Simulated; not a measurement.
All numbers below come from DFT PBE, scalar-relativistic, plane waves, PAW. Cutoff 420 eV, Γ-centred meshes of about 0.25 Å⁻¹ or finer for metals and 0.3 Å⁻¹ for insulators (2π included), Gaussian smearing. Collinear spin where magnetic atoms keep a moment.

All energies are static (0 K, no zero-point motion).

Compare these two cells of MnNbB3, each relaxed at this level.

1. (no moments)

```
Mn Nb B
1.0
     3.42294    0.00000    0.00000
    -1.71147    2.96435    0.00000
     0.00000    0.00000    4.59021
Mn Nb B
1 1 3
Direct
  0.00000 0.00000 0.50000
  0.33333 0.66667 0.00000
  0.66667 0.33333 0.69371
  0.66667 0.33333 0.30628
  0.33333 0.66667 0.50000
```

2. (ferromagnetic moments up to 0.4 μB)

```
Mn Nb B
1.0
     3.04180    0.00000    0.00000
     0.00000    3.04180    0.00000
     0.00000    0.00000    5.01835
Mn Nb B
1 1 3
Direct
  0.00000 0.00000 0.97295
  0.50000 0.50000 0.65126
  0.50000 0.00000 0.26573
  0.00000 0.50000 0.26573
  0.00000 0.00000 0.45252
```

**Question.** Which is lower in energy, and by how much?

**Answer.** Cell 1 is lower, by 16 meV/atom. Cell 1 has space group P-6m2 (No. 187), 9.3 Å³/atom and no gap on its mesh; cell 2 has space group P4mm (No. 99), 9.3 Å³/atom and no gap. Counting B atoms around Mn and Nb (those within 1.25 times the shortest such distance or 1.15 times the sum of covalent radii; a plus sign parts nearer from farther groups), cell 1 has Mn 3+6, Nb 8 and cell 2 has Mn 4+2, Nb 8. Cell 1 holds B–B pairs (shortest 1.78 Å); cell 2 holds B–B nets (shortest 1.79 Å). Their magnetic states differ too. Both come from trial cells of a structure search, whose lowest cell (Amm2, 9.4 Å³/atom) lies 170 meV/atom below the lower of the two.

For metals, differences of a few meV/atom aren't resolved. Another magnetic order may lie lower. Trial moments fell under 0.15 μB along the way in P-6m2; another start might hold them. With atoms moved at random, cell 1 (by 170 meV/atom) fell into a lower structure. Cell 2 had no clear such test and can be a saddle point. Some types were kept out of the candidates beforehand, so the set may lack a known form.

Time and hardware: 4 of the runs behind this (PBE cell relaxation; inputs of 5 atoms) took 54 s to 4.6 min of wall time each, on one thread of Intel Xeon at 2.7 GHz. Launch command: `dft run input.yaml --threads 1 --pin off --max-ram 2560MiB --backend cpu --events-out ev --progress --plain --runs-dir out`. The hosts were shared with other jobs. The program was a development build.
